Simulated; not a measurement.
A trial cell of BaHfO₃, before relaxation:

Space group P6_3/mmc (No. 194). a = 6.100 Å, b = 6.100 Å, c = 5.000 Å, α = 90.00°, β = 90.00°, γ = 120.00°
```tsv
atom	site	symmetry	x	y	z
Ba	2d	-6m2	0.6667	0.3333	0.2500
Hf	2a	-3m.	0.0000	0.0000	0.5000
O	6h	mm2	0.8400	0.1600	0.7500
```

Level of theory: DFT PBE, scalar-relativistic, plane waves, PAW. Cutoff 420 eV, Gaussian smearing, Γ-centred meshes. Cell and atoms relax first on a coarse mesh, the cell is then made exact in the group found at 0.06 to 0.08 Å, and last on a converged mesh; the steps can't lower the symmetry of their start. No spin polarisation.

A guess keeps its type if space group and coordination stay and the shape of the cell changes little (axis ratios within about 15 %, angles within 6°); the volume may change.

Question: Does it keep its structure type, or change into something else?

Answer: It keeps its type. The symmetry stays P6_3/mmc (No. 194). The end has the hexagonal perovskite (2H) type. The volume per atom grows by 6.4 %, from 16.1 to 17.2 Å³. The shortest distance stays 2.10 Å (Hf–O). The ratio c/a of the conventional cell changes by a factor of 1.13. Counting neighbours within 15 % of an atom's shortest distance, the start has Ba 12, Hf 6, O 2 and the end Ba 12, Hf 6, O 2.

The last run used a 6×6×4 mesh (in the run's order of axes) for its 10-atom cell and Gaussian smearing of 0.02 eV. Spin–orbit coupling, which can matter for Hf, is left out. Symmetry constrained the relaxation, so the result can be a saddle point. Another cell of the same search, in Pm-3m, lies 0.35 eV/atom lower, so this cell isn't the stable form at this level.

Time and hardware: 3 of the runs behind this (PBE cell relaxation; inputs of 5 to 10 atoms) needed 14 to 71 s of wall time each, on one thread of Intel Xeon Platinum 8259CL (Skylake/Cascade Lake). Launch command: `dft run input.yaml --threads 1 --pin off --max-ram 2560MiB --backend cpu --events-out ev --progress --plain --runs-dir out`. The hosts were shared, so the times are rough. The program was a development build.
